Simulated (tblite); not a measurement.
# How the settings of tblite move a run on SnSe

Simulated with tblite 0.8.0. This is a test of settings. The cell was built from a prototype and was relaxed with r2SCAN in plane waves (unnamed code). Not every such cell is a known phase. All runs are without spin polarisation.

Space group Fm-3m (No. 225), cubic; a = 6.004 Å in the conventional setting, 27.06 Å³ an atom. Around Sn lie 6 Se at 3.00 Å; around Se lie 6 Sn at 3.00 Å.

The base run uses GFN1-xTB on a cluster of 64 atoms.

```python
import json
from ase import Atoms
from ase.build import make_supercell
from ase.units import Bohr, GPa, Hartree
from tblite.interface import Calculator

atoms = Atoms(['Sn', 'Se'],
              cell=[[0.0, 3.00211315, 3.00211315], [3.00211315, 0.0, 3.00211315], [3.00211315, 3.00211315, 0.0]],
              scaled_positions=[[0.0, 0.0, 0.0], [0.5, 0.5, 0.5]],
              pbc=True)
cluster = make_supercell(atoms, [[-2, 2, 2], [2, -2, 2], [2, 2, -2]])
calc = Calculator('GFN1-xTB', cluster.numbers, cluster.positions / Bohr, lattice=cluster.cell[:] / Bohr, periodic=cluster.pbc)
calc.set('temperature', 0.02 / Hartree)
calc.set('max-iter', 150)
res = calc.singlepoint()
levels = res.get('orbital-energies') * Hartree
nv = round(res.get('orbital-occupations').sum() / 2)
cells = len(cluster) // len(atoms)
out = {'energy_per_cell': res.get('energy') * Hartree / cells, 'homo': levels[nv - 1], 'lumo': levels[nv],
       'stress': (-res.get('virial') * Hartree / cluster.get_volume() / GPa).tolist(), 'charges': res.get('charges')[:len(atoms)].tolist(), 'electrons': 2 * nv / cells}
json.dump(out, open('results.json', 'w'))
for key, value in out.items():
    print(key, value)
```

Command: `python run.py`. It took 3.1 s on 1 thread of Arm Neoverse V1, with other jobs on the host, peak memory 0.14 GiB.

It converged with a gap of 0.03 eV and a pressure of -12.22 GPa (positive in compression). xTB was fitted to molecules, so gaps, charges and pressures of solids can be far off.

Each further run moved one setting: temperature (electronic temperature in eV); accuracy (scale of the thresholds); method (Hamiltonian); mixer-damping (damping of the charge mixer); cluster (size of the cluster in conventional cells). Changes are from the base run, which isn't itself converged in every setting; energies of another Hamiltonian, functional, basis or charge aren't compared, and those at a high electronic temperature are mostly its entropy term.

```
                              setting   how it ended  gap change (eV)  energy change (meV/atom)  pressure change (GPa)  time (s)
                  temperature = 0.001  not converged                –                         –                      –        15
                      accuracy = 10.0      converged             0.00                       0.0                   0.00       2.7
                   method = IPEA1-xTB      converged             0.54                         –                   3.48       4.4
mixer-damping = 1.0 (poor on purpose)      converged             0.00                       0.0                   0.00       3.2
    cluster = 1x1x1 (poor on purpose)      converged             7.15                   -2651.4                 -20.45      0.76
```

With temperature = 0.001 the cycle ended unconverged. accuracy = 10.0 changes nothing that matters here. mixer-damping = 1.0 changes nothing that matters here.

The end of the log, shortened, for temperature = 0.001:

```
    142     -190.6257247084  -1.3118550E-02   3.5291451E-02
    143     -190.6193837584   6.3409500E-03   4.2502905E-02
    144     -190.6231379743  -3.7542159E-03   3.9274838E-02
    145     -190.6386908424  -1.5552868E-02   4.9636284E-03
    146     -190.6387189079  -2.8065567E-05   4.7074873E-03
    147     -190.6330593923   5.6595157E-03   2.2957162E-02
    148     -190.5191853642   1.1387403E-01   1.0777625E-01
    149     -190.6120640106  -9.2878646E-02   5.3024378E-02
    150     -190.6254869962  -1.3422986E-02   3.5672097E-02
------------------------------------------------------------
 total:                                  14.848 sec
tblite.exceptions.TBLiteRuntimeError: SCF not converged in 150 cycles
```

Spin-orbit coupling is left out, which matters wherever the heavy atoms make up the band edges.
